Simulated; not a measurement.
# Ta₂O₅ at a changed volume — 17O NMR of the central transition

Cell: a COD entry, relaxed with PBE at fixed cell and then changed (volume scaled by 0.98, ions relaxed).

Space group Pccm (No. 49); a = 3.6523, b = 6.1753, c = 7.7417 Å.

| site | Wyckoff | site symmetry | x | y | z |
| --- | --- | --- | --- | --- | --- |
| Ta1 | 2b | ..2/m | 0.5000 | 0.5000 | 0.5000 |
| Ta3 | 2a | ..2/m | 0.0000 | 0.0000 | 0.5000 |
| O5 | 4q | ..m | 0.9989 | 0.6777 | 0.5000 |
| O9 | 2h | 222 | 0.5000 | 0.5000 | 0.7500 |
| O11 | 2d | ..2/m | 0.5000 | 0.0000 | 0.5000 |
| O13 | 2e | 222 | 0.0000 | 0.0000 | 0.7500 |

One atom of each set is listed.

The numbers come from a DFT calculation (PBE, plane waves and PAW, scalar-relativistic, 420 eV cutoff, Γ-centred 7×4×3 k-points, Fermi–Dirac smearing 0.02 eV).

17O has I = 5/2 and Q = -25.58 mb (Pyykkö 2018); at 21.1 T its Larmor frequency is ν₀ = 121.8 MHz. Only the quadrupole interaction is simulated: positions count from each site's isotropic chemical shift, and J coupling is left out, as are shift anisotropy and dipolar coupling, which fast spinning averages.

Problem. What does the 17O spectrum (fast magic-angle spinning) show for each site?

Solution. 

| site | first shell | C_Q (MHz) | η | P_Q (MHz) | δ_QIS (ppm) | breadth (kHz) |
| --- | --- | --- | --- | --- | --- | --- |
| O5 | 3 Ta at 1.99–2.13 Å | -3.85 | 0.48 | 4.00 | -6.47 | 1.83 |
| O9 | 2 Ta at 1.94 Å, angle 180° | 1.56 | 0.99 | 1.79 | -1.30 | 0.348 |
| O11 | 2 Ta at 1.83 Å, angle 180° | -4.45 | 0.13 | 4.46 | -8.05 | 2.18 |
| O13 | 2 Ta at 1.94 Å, angle 180° | 1.36 | 0.46 | 1.41 | -0.806 | 0.228 |

δ_QIS = −(ν_Q²/30ν₀²)[I(I+1) − 3/4](1 + η²/3) × 10⁶ ppm with ν_Q = 3|C_Q|/[2I(2I−1)]; it falls as 1/B₀² in ppm, and the breadth as 1/B₀ in kHz.

This high-symmetry form of Ta2O5 is unstable when cold, to bending of the straight metal–oxygen–metal chains of this idealised model. The symmetry of the cell holds that distortion back, wholly or in part, and it would change the field gradients, the more the larger the distortion. Without spin–orbit coupling the gradients at and beside Ta can be off by some per cent, at some sites by more. With a gap of 0.5 eV on this mesh, the gradients can still move by some per cent as the k-mesh gets denser. At this changed cell the PBE pressure is 14 GPa.

Cost: the run behind this (14 atoms in its input) took 11 s on 4 threads of Arm Neoverse V1, with a peak memory of 0.73 GiB. Launch command: `dft run input.yaml --threads 4 --pin off --max-ram 8192MiB --backend cpu --events-out ev --progress --plain --runs-dir out`. The host was shared with other jobs. The program was a development build.
